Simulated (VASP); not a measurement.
## GaP in VASP 6.6.1, single-point calculation

INCAR

```
GGA = PE
ISIF = 2
LCHARG = .FALSE.
SIGMA = 0.05
NELM = 120
LASPH = .TRUE.
ENCUT = 520
NSW = 0
EDIFF = 1E-7
PREC = Accurate
ISMEAR = -5
IBRION = -1
NBANDS = 16
LREAL = .FALSE.
LWAVE = .FALSE.
```

KPOINTS

```
KPOINTS created by Atomic Simulation Environment
0
Gamma
6 6 6
0 0 0
```

POSCAR

```
Ga P
 1.0000000000000000
     3.1897000000000002    0.0512000000000000   -0.0008000000000000
     0.0512000000000000    3.1185000000000000   -0.0512000000000000
    -0.0008000000000000   -0.0512000000000000    3.2568000000000001
 Ga  P
   1   1
Cartesian
  3.1521272800000002  0.0934049200000000  0.0519043200000000
  1.7218456500000001  1.6023309100000001  1.7218388800000002
```

The recommended PBE PAW datasets give the neutral cell 18 valence electrons.

Command

```
mpirun -np 1 vasp_std
```

Q: How does this run end, and what does it give?

A: It converged. Results: gap between bands v and c on the k mesh -3.56 eV (bands overlap: a metal); least direct gap on the k mesh 0.03 eV; pressure 3.2 GPa; largest force 0.08 eV/Å. Band v is the last that the valence electrons fill when counted band by band, and c is the next.

OSZICAR

```
N       E                     dE             d eps       ncg     rms          rms(c)
DAV:   1     0.762923432401E+02    0.76292E+02   -0.89686E+03  3808   0.178E+03
DAV:   2    -0.256148704377E+01   -0.78854E+02   -0.75339E+02  4080   0.317E+02
DAV:   3    -0.766150389948E+01   -0.51000E+01   -0.50753E+01  4592   0.603E+01
DAV:   4    -0.772530981177E+01   -0.63806E-01   -0.64046E-01  4288   0.696E+00
DAV:   5    -0.772643552627E+01   -0.11257E-02   -0.11341E-02  4816   0.870E-01    0.351E+00
DAV:   6    -0.762656954404E+01    0.99866E-01   -0.15516E-01  5048   0.804E+00    0.208E+00
DAV:   7    -0.761769989398E+01    0.88697E-02   -0.28856E-02  5520   0.140E+00    0.769E-01
DAV:   8    -0.761550418336E+01    0.21957E-02   -0.38718E-03  4408   0.780E-01    0.622E-02
DAV:   9    -0.761551908662E+01   -0.14903E-04   -0.35672E-04  5480   0.311E-01    0.494E-02
DAV:  10    -0.761546745839E+01    0.51628E-04   -0.16072E-05  4232   0.432E-02    0.213E-02
DAV:  11    -0.761544509160E+01    0.22367E-04   -0.47211E-06  4944   0.321E-02    0.662E-03
DAV:  12    -0.761544935552E+01   -0.42639E-05   -0.23149E-07  3816   0.406E-03    0.106E-03
DAV:  13    -0.761544865831E+01    0.69721E-06   -0.85201E-09  2536   0.828E-04    0.159E-04
DAV:  14    -0.761544878189E+01   -0.12358E-06   -0.14457E-09  2176   0.429E-04    0.581E-05
DAV:  15    -0.761544882460E+01   -0.42712E-07   -0.40582E-10  2064   0.200E-04
   1 F= -.76154488E+01 E0= -.76154488E+01  d E =0.000000E+00
```

Standard output (part)

```
POSCAR found type information on POSCAR GaP
 POSCAR found :  2 types and       2 ions
 LDA part: xc-table for (Slater+PW92), standard interpolation
 POSCAR, INCAR and KPOINTS ok, starting setup
 WAVECAR not read
 entering main loop
|     Tetrahedron method does not include variations of the Fermi             |
|     occupations, so forces and stress will be inaccurate. We suggest        |
|     using a different smearing scheme ISMEAR = 1 or 2 for metals in         |
|     relaxations.                                                            |
```

On sound settings PBE gives a gap of -3.56 eV on its mesh and a pressure of 3.0 GPa for the intended cell.

Run time: the VASP run behind this (2 atoms in its input) needed 15 s on one MPI rank of Intel Xeon 6975P-C. The host was shared with other jobs, which can slow a run.
